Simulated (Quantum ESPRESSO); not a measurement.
# PbS (Fm-3m): a volume series of phonon spectra, part 4 of 6

Aim: how the vibrations of PbS shift with volume, and the expansion that follows.

Quantum ESPRESSO 7.5; DFT LDA, scalar-relativistic, plane waves, GBRV ultrasoft pseudopotentials.

So far. Step 3 (Relaxation): After the last step pw.x solved the final cell once more on a basis chosen for it, which moves the energy without moving the atoms. Step 4 (Self-consistent run): On a basis chosen for the relaxed cell the pressure is 0.017 GPa, small enough for phonons.

The database entry behind the starting cell differs from later determinations by our own check (about 0.1 % short), so it need not match the best structure at ambient conditions.

## 5. Forces on a displaced cell, k-mesh 4×4×4

One atom (for the harmonic constants) or a pair of atoms (for the cubic ones) is moved by a few hundredths of an ångström; the forces on all atoms give a column of force constants. The threshold is tight because the forces are small.

System of this step: PbS. The structure is orthorhombic, space group Imm2 (No. 44). The conventional cell has a = 8.260 Å, b = 11.681 Å, c = 8.260 Å, α = 90.00°, β = 90.00°, γ = 90.00°. Nearest to Pb lie 6 S at 2.92 Å. Nearest to Pb lie 6 S at 2.92 to 2.93 Å. Nearest to Pb lie 6 S at 2.91 to 2.92 Å. Nearest to S lie 6 Pb at 2.91 to 2.93 Å. Nearest to S lie 6 Pb at 2.92 Å. Farther neighbours and most contacts between anions are not listed.

disp-00002.in reads:

```
 &control
    calculation='scf',
    prefix='x',
    outdir='./tmp',
    pseudo_dir='./pseudo',
    tprnfor=.true.,
    disk_io='none',
 /
 &system
    ibrav=0,
    nat=16,
    ntyp=2,
    ecutwfc=40.0,
    ecutrho=240.0,
    occupations='smearing',
    smearing='gaussian',
    degauss=0.002,
 /
 &electrons
    conv_thr=1.0d-11,
    mixing_beta=0.7,
    electron_maxstep=100,
 /
ATOMIC_SPECIES
 Pb    207.2000  Pb.upf
 S      32.0600  S.upf
CELL_PARAMETERS angstrom
     0.000000000    5.840624708    5.840624708
     5.840624708    0.000000000    5.840624708
     5.840624708    5.840624708    0.000000000
ATOMIC_POSITIONS crystal
 Pb     0.000000000   0.000000000   0.000000000
 Pb     0.500000000   0.000000000   0.000000000
 Pb     0.000000000   0.500000000   0.000000000
 Pb     0.500000000   0.500000000   0.000000000
 Pb     0.000000000   0.000000000   0.500000000
 Pb     0.500000000   0.000000000   0.500000000
 Pb     0.000000000   0.500000000   0.500000000
 Pb     0.500000000   0.500000000   0.500000000
 S      0.252421340   0.250000000   0.250000000
 S      0.750000000   0.250000000   0.250000000
 S      0.250000000   0.750000000   0.250000000
 S      0.750000000   0.750000000   0.250000000
 S      0.250000000   0.250000000   0.750000000
 S      0.750000000   0.250000000   0.750000000
 S      0.250000000   0.750000000   0.750000000
 S      0.750000000   0.750000000   0.750000000
K_POINTS automatic
 4 4 4 0 0 0
```

Run with:

```
$ OMP_NUM_THREADS=1 mpirun -n 4 pw.x -nk 4 -in disp-00002.in > disp-00002.out
```

What it wrote:

```text
[banner, memory and clock lines left out]
Program PWSCF v.7.5

     Message from routine setup:
     using ibrav=0 with symmetry is DISCOURAGED, use correct ibrav instead

     G-vector sticks info

     bravais-lattice index     =            0
     lattice parameter (alat)  =      15.6089  a.u.
     unit-cell volume          =    2689.0848 (a.u.)^3
     number of atoms/cell      =           16
     number of atomic types    =            2
     number of electrons       =       160.00
     number of Kohn-Sham states=           96
     kinetic-energy cutoff     =      40.0000  Ry
     charge density cutoff     =     240.0000  Ry
     scf convergence threshold =      1.0E-11
     mixing beta               =       0.7000
     number of iterations used =            8  plain     mixing
     Exchange-correlation=  SLA  PZ   NOGX NOGC
                           (   1   1   0   0   0   0   0)

     celldm(1)=  15.608931  celldm(2)=   0.000000  celldm(3)=   0.000000
     celldm(4)=   0.000000  celldm(5)=   0.000000  celldm(6)=   0.000000

     crystal axes: (cart. coord. in units of alat)
               a(1) = (   0.000000   0.707107   0.707107 )
               a(2) = (   0.707107   0.000000   0.707107 )
               a(3) = (   0.707107   0.707107   0.000000 )

     reciprocal axes: (cart. coord. in units 2 pi/alat)
               b(1) = ( -0.707107  0.707107  0.707107 )
               b(2) = (  0.707107 -0.707107  0.707107 )
               b(3) = (  0.707107  0.707107 -0.707107 )

     PseudoPot. # 1 for Pb read from file:
     ./pseudo/Pb.upf
     Pseudo is Ultrasoft + core correction, Zval = 14.0
     Using radial grid of  899 points,  6 beta functions with:
                l(1) =   0
                l(2) =   0
                l(3) =   1
                l(4) =   1
                l(5) =   2
                l(6) =   2
     Q(r) pseudized with  6 coefficients,  rinner =    1.000   1.000   1.000
                                                       1.000   1.000

     PseudoPot. # 2 for S  read from file:
     ./pseudo/S.upf
     Pseudo is Ultrasoft + core correction, Zval =  6.0
     Using radial grid of  907 points,  6 beta functions with:
                l(1) =   0
                l(2) =   0
                l(3) =   1
                l(4) =   1
                l(5) =   2
                l(6) =   2
     Q(r) pseudized with  8 coefficients,  rinner =    1.300   1.300   1.300
                                                       1.300   1.300

     atomic species   valence    mass     pseudopotential
     Pb               14.00   207.20000     Pb( 1.00)
     S                 6.00    32.06000     S ( 1.00)

      4 Sym. Ops. (no inversion) found ( 2 have fractional translation)

   Cartesian axes

     site n.     atom                  positions (alat units)
         1        Pb     tau(   1) = (   0.0000000   0.0000000   0.0000000  )
         2        Pb     tau(   2) = (   0.0000000   0.3535534   0.3535534  )
         3        Pb     tau(   3) = (   0.3535534   0.0000000   0.3535534  )
         4        Pb     tau(   4) = (   0.3535534   0.3535534   0.7071068  )
         5        Pb     tau(   5) = (   0.3535534   0.3535534   0.0000000  )
         6        Pb     tau(   6) = (   0.3535534   0.7071068   0.3535534  )
         7        Pb     tau(   7) = (   0.7071068   0.3535534   0.3535534  )
         8        Pb     tau(   8) = (   0.7071068   0.7071068   0.7071068  )
         9        S      tau(   9) = (   0.3535534   0.3552655   0.3552655  )
        10        S      tau(  10) = (   0.3535534   0.7071068   0.7071068  )
        11        S      tau(  11) = (   0.7071068   0.3535534   0.7071068  )
        12        S      tau(  12) = (   0.7071068   0.7071068   1.0606602  )
        13        S      tau(  13) = (   0.7071068   0.7071068   0.3535534  )
        14        S      tau(  14) = (   0.7071068   1.0606602   0.7071068  )
        15        S      tau(  15) = (   1.0606602   0.7071068   0.7071068  )
        16        S      tau(  16) = (   1.0606602   1.0606602   1.0606602  )

     number of k points=    18  Gaussian smearing, width (Ry)=  0.0020
                       cart. coord. in units 2pi/alat
        k(    1) = (   0.0000000   0.0000000   0.0000000), wk =   0.0312500
        k(    2) = (   0.1767767   0.1767767  -0.1767767), wk =   0.1250000
        k(    3) = (  -0.3535534  -0.3535534   0.3535534), wk =   0.0625000
        k(    4) = (   0.3535534   0.0000000   0.0000000), wk =   0.0625000
        k(    5) = (  -0.1767767  -0.5303301   0.5303301), wk =   0.1250000
        k(    6) = (   0.0000000  -0.3535534   0.3535534), wk =   0.0625000
        k(    7) = (  -0.7071068   0.0000000   0.0000000), wk =   0.0312500
        k(    8) = (  -0.7071068   0.3535534   0.0000000), wk =   0.1250000
        k(    9) = (   0.1767767   0.1767767   0.1767767), wk =   0.1250000
        k(   10) = (  -0.3535534  -0.3535534  -0.3535534), wk =   0.0625000
        k(   11) = (   0.0000000   0.3535534  -0.0000000), wk =   0.1250000
        k(   12) = (  -0.5303301  -0.1767767  -0.5303301), wk =   0.2500000
        k(   13) = (   0.5303301   0.1767767  -0.5303301), wk =   0.2500000
        k(   14) = (   0.1767767   0.5303301   0.5303301), wk =   0.1250000
        k(   15) = (  -0.3535534  -0.0000000  -0.3535534), wk =   0.2500000
        k(   16) = (  -0.0000000   0.3535534   0.3535534), wk =   0.0625000
        k(   17) = (  -0.0000000  -0.7071068   0.0000000), wk =   0.0625000
        k(   18) = (   0.3535534  -0.7071068   0.0000000), wk =   0.0625000

     Dense  grid:   168807 G-vectors     FFT dimensions: (  80,  80,  80)

     Smooth grid:    91881 G-vectors     FFT dimensions: (  64,  64,  64)

     Check: negative core charge=   -0.000005

     Initial potential from superposition of free atoms

     starting charge     159.9854, renormalised to     160.0000

     negative rho (up, down):  1.324E-01 0.000E+00
     Starting wfcs are  104 randomized atomic wfcs

     per-process dynamical memory:   240.9 Mb

     Self-consistent Calculation

     iteration #  1     ecut=    40.00 Ry     beta= 0.70
     Davidson diagonalization with overlap
     ethr =  1.00E-02,  avg # of iterations =  2.4

     Threshold (ethr) on eigenvalues was too large:
     Diagonalizing with lowered threshold

     Davidson diagonalization with overlap
     ethr =  5.34E-04,  avg # of iterations =  3.0

     negative rho (up, down):  1.241E-01 0.000E+00

     total energy              =   -1505.22424306 Ry
     estimated scf accuracy    <       0.83071923 Ry

     iteration #  2     ecut=    40.00 Ry     beta= 0.70
[...]
negative rho (up, down):  1.291E-01 0.000E+00

     total energy              =   -1505.58906400 Ry
     estimated scf accuracy    <       0.00000685 Ry

     iteration # 10     ecut=    40.00 Ry     beta= 0.70
     Davidson diagonalization with overlap
     ethr =  4.28E-09,  avg # of iterations =  2.6

     negative rho (up, down):  1.292E-01 0.000E+00

     total energy              =   -1505.58906438 Ry
     estimated scf accuracy    <       0.00000105 Ry

     iteration # 11     ecut=    40.00 Ry     beta= 0.70
     Davidson diagonalization with overlap
     ethr =  6.57E-10,  avg # of iterations = 10.7

     negative rho (up, down):  1.292E-01 0.000E+00

     total energy              =   -1505.58906580 Ry
     estimated scf accuracy    <       0.00000008 Ry

     iteration # 12     ecut=    40.00 Ry     beta= 0.70
     Davidson diagonalization with overlap
     ethr =  5.09E-11,  avg # of iterations = 11.3

     negative rho (up, down):  1.291E-01 0.000E+00

     total energy              =   -1505.58906588 Ry
     estimated scf accuracy    <       0.00000004 Ry

     iteration # 13     ecut=    40.00 Ry     beta= 0.70
     Davidson diagonalization with overlap
     ethr =  2.32E-11,  avg # of iterations =  2.5

     negative rho (up, down):  1.292E-01 0.000E+00

     total energy              =   -1505.58906588 Ry
     estimated scf accuracy    <       0.00000001 Ry

     iteration # 14     ecut=    40.00 Ry     beta= 0.70
     Davidson diagonalization with overlap
     ethr =  7.25E-12,  avg # of iterations =  6.2

     negative rho (up, down):  1.292E-01 0.000E+00

     total energy              =   -1505.58906588 Ry
     estimated scf accuracy    <          2.9E-09 Ry

     iteration # 15     ecut=    40.00 Ry     beta= 0.70
     Davidson diagonalization with overlap
     ethr =  1.83E-12,  avg # of iterations = 10.2

     negative rho (up, down):  1.292E-01 0.000E+00

     total energy              =   -1505.58906588 Ry
     estimated scf accuracy    <          4.0E-10 Ry

     iteration # 16     ecut=    40.00 Ry     beta= 0.70
     Davidson diagonalization with overlap
     ethr =  2.51E-13,  avg # of iterations = 12.0

     negative rho (up, down):  1.292E-01 0.000E+00

     total energy              =   -1505.58906588 Ry
     estimated scf accuracy    <          5.5E-11 Ry

     iteration # 17     ecut=    40.00 Ry     beta= 0.70
     Davidson diagonalization with overlap
     ethr =  1.00E-13,  avg # of iterations =  2.4

     negative rho (up, down):  1.292E-01 0.000E+00

     End of self-consistent calculation

          k = 0.0000 0.0000 0.0000 ( 11575 PWs)   bands (ev):

    -7.9344  -7.9343  -7.9342  -7.7755  -7.7754  -7.7750  -7.7735  -7.7734
    -7.7734  -7.7733  -7.7733  -7.7729  -7.7726  -7.7724  -7.7437  -7.7431
    -7.7420  -7.7404  -7.7402  -7.7391  -7.7387  -7.7330  -7.7330  -7.7015
    -7.7014  -7.7014  -7.6846  -7.6845  -7.6843  -7.6843  -7.6842  -7.6841
    -7.6840  -7.6838  -7.6667  -7.6666  -7.6664  -7.6663  -7.6662  -7.6659
    -4.9413  -3.5272  -3.5268  -3.5268  -3.5267  -3.0021  -3.0019  -3.0017
    -0.1819  -0.1818  -0.1816  -0.1815   1.6559   1.6559   1.6562   3.0187
     3.4167   3.4168   3.4169   5.3086   5.3087   5.3087   5.3088   5.3088
     5.3089   6.6844   6.6846   6.6846   7.1338   7.1338   7.1338   7.1340
     7.1341   7.1341   7.1341   7.1341   9.0984   9.0987   9.1008   9.1008
     9.1599   9.1599   9.1618   9.1623  10.7929  10.7930  10.7930  10.7930
    10.7931  10.7932  10.7932  10.7934  12.6044  12.6044  12.6044  14.2680

          k = 0.1768 0.1768-0.1768 ( 11504 PWs)   bands (ev):

    -7.9097  -7.9095  -7.9094  -7.7936  -7.7933  -7.7933  -7.7682  -7.7679
    -7.7663  -7.7659  -7.7657  -7.7620  -7.7618  -7.7617  -7.7420  -7.7419
    -7.7415  -7.7402  -7.7360  -7.7357  -7.7356  -7.7305  -7.7302  -7.7102
    -7.7101  -7.7100  -7.6966  -7.6964  -7.6962  -7.6925  -7.6924  -7.6830
[...]
k =-0.3536-0.3536 0.3536 ( 11480 PWs)   bands (ev):

[...]
k = 0.3536 0.0000 0.0000 ( 11450 PWs)   bands (ev):

[...]
k =-0.1768-0.5303 0.5303 ( 11485 PWs)   bands (ev):

[...]
k = 0.0000-0.3536 0.3536 ( 11512 PWs)   bands (ev):

[...]
k =-0.7071 0.0000 0.0000 ( 11462 PWs)   bands (ev):

[...]
k =-0.7071 0.3536 0.0000 ( 11516 PWs)   bands (ev):

[...]
k = 0.1768 0.1768 0.1768 ( 11504 PWs)   bands (ev):

[...]
k =-0.3536-0.3536-0.3536 ( 11480 PWs)   bands (ev):

[...]
k = 0.0000 0.3536-0.0000 ( 11450 PWs)   bands (ev):

[...]
k =-0.5303-0.1768-0.5303 ( 11485 PWs)   bands (ev):

[...]
k = 0.5303 0.1768-0.5303 ( 11485 PWs)   bands (ev):

[...]
k = 0.1768 0.5303 0.5303 ( 11485 PWs)   bands (ev):

[...]
k =-0.3536-0.0000-0.3536 ( 11512 PWs)   bands (ev):

[...]
k =-0.0000 0.3536 0.3536 ( 11512 PWs)   bands (ev):

[...]
k =-0.0000-0.7071 0.0000 ( 11462 PWs)   bands (ev):

[...]
k = 0.3536-0.7071 0.0000 ( 11516 PWs)   bands (ev):

[...]
-7.6986  -7.6986  -7.6984  -7.6984  -7.6789  -7.6789  -7.6788  -7.6788
    -4.0227  -4.0162  -4.0159  -4.0096  -3.1474  -3.1458  -3.1455  -3.1439
     0.5220   0.5231   0.5246   0.5256   1.1743   1.1790   1.1832   1.1882
     4.4524   4.4570   4.4574   4.4621   5.3701   5.3725   5.3757   5.3782
     5.6588   5.6631   5.6635   5.6682   6.6252   6.6263   6.6268   6.6279
     7.6516   7.6562   7.6605   7.6651   7.9306   7.9332   7.9399   7.9429
    10.7662  10.7708  10.7736  10.7781  10.9127  10.9131  10.9252  10.9258
    12.3545  12.3547  12.3589  12.3596  12.9362  12.9460  12.9464  12.9541

     the Fermi energy is     9.1303 ev

!    total energy              =   -1505.58906588 Ry
     estimated scf accuracy    <          5.7E-12 Ry
     smearing contrib. (-TS)   =      -0.00003967 Ry
     internal energy E=F+TS    =   -1505.58902622 Ry

     The total energy is F=E-TS. E is the sum of the following terms:
     one-electron contribution =    -274.31866170 Ry
     hartree contribution      =     244.78356094 Ry
     xc contribution           =    -572.37369862 Ry
     ewald contribution        =    -903.68022684 Ry

     convergence has been achieved in  17 iterations

     negative rho (up, down):  1.292E-01 0.000E+00

     Forces acting on atoms (cartesian axes, Ry/au):

     atom    1 type  1   force =     0.00000118   -0.00015165   -0.00015165
     atom    2 type  1   force =     0.00000172    0.00002228    0.00002228
     atom    3 type  1   force =     0.00000000    0.00002879    0.00002315
     atom    4 type  1   force =     0.00000000    0.00002153    0.00007209
     atom    5 type  1   force =    -0.00000000    0.00002315    0.00002879
     atom    6 type  1   force =     0.00000000    0.00007209    0.00002153
     atom    7 type  1   force =    -0.00000172    0.00002228    0.00002228
     atom    8 type  1   force =    -0.00000118   -0.00015165   -0.00015165
     atom    9 type  2   force =     0.00000000   -0.00161337   -0.00161337
     atom   10 type  2   force =     0.00000000    0.00009997    0.00009997
     atom   11 type  2   force =     0.00015921    0.00026692   -0.00006012
     atom   12 type  2   force =    -0.00015921   -0.00006012    0.00026692
     atom   13 type  2   force =     0.00015921   -0.00006012    0.00026692
     atom   14 type  2   force =    -0.00015921    0.00026692   -0.00006012
     atom   15 type  2   force =     0.00000000   -0.00021859   -0.00021859
     atom   16 type  2   force =     0.00000000    0.00143156    0.00143156

     Total force =     0.003151     Total SCF correction =     0.000010
     Message from routine punch:
     Nothing written, as per user request (disk_io='none')
```

Run time: 11 min. Hardware: 4 MPI ranks of Intel Xeon at 2.70GHz, shared host; 42 min of CPU time.

This step gave:

```yaml
gap_on_the_k_mesh: 0.05910 eV
```

## 6. A displaced supercell, k-mesh 4×4×4

One atom (for the harmonic constants) or a pair of atoms (for the cubic ones) is moved by a few hundredths of an ångström; the forces on all atoms give a column of force constants. The threshold is tight because the forces are small.

disp-00001.in, as its differences from disp-00002.in of step 5:

```diff
@@ -31,3 +31,3 @@
 ATOMIC_POSITIONS crystal
- Pb     0.000000000   0.000000000   0.000000000
+ Pb     0.002421340   0.000000000   0.000000000
  Pb     0.500000000   0.000000000   0.000000000
@@ -39,3 +39,3 @@
  Pb     0.500000000   0.500000000   0.500000000
- S      0.252421340   0.250000000   0.250000000
+ S      0.250000000   0.250000000   0.250000000
  S      0.750000000   0.250000000   0.250000000
```

Run with:

```
$ OMP_NUM_THREADS=1 mpirun -n 4 pw.x -nk 4 -in disp-00001.in > disp-00001.out
```

What it wrote:

```text
[banner, memory and clock lines left out]
Program PWSCF v.7.5

     Message from routine setup:
     using ibrav=0 with symmetry is DISCOURAGED, use correct ibrav instead

     G-vector sticks info

     bravais-lattice index     =            0
     lattice parameter (alat)  =      15.6089  a.u.
     unit-cell volume          =    2689.0848 (a.u.)^3
     number of atoms/cell      =           16
     number of atomic types    =            2
[...]
atom    2 type  1   force =     0.00000000    0.00081714    0.00081714
     atom    3 type  1   force =     0.00060735    0.00003698    0.00020998
[...]
atom   15 type  2   force =     0.00000319    0.00002177    0.00002177
     atom   16 type  2   force =     0.00000069   -0.00015502   -0.00015502

     Total force =     0.003242     Total SCF correction =     0.000003
     Message from routine punch:
     Nothing written, as per user request (disk_io='none')
[key lines of the parts left out:]
!    total energy              =   -1505.58907231 Ry
the Fermi energy is     9.1303 ev
convergence has been achieved in  17 iterations
```

Run time: 11 min. Hardware: 4 MPI ranks; 45 min of CPU time.

[end of part 4 of 6]

[Logs are printed without paths, hosts, clocks, repeated set-up lines and the standing remarks that a program may print on its own settings, such as how far it seeks lower states.]

[Hosts, paths, dates, database ids (printed as entryN), source tags and the programs' standing remarks are cut or masked in the printed files.]

[A step with changed settings may run another functional than the one named; its input shows which.]

[Of the runs on displaced cells, only some may be shown.]
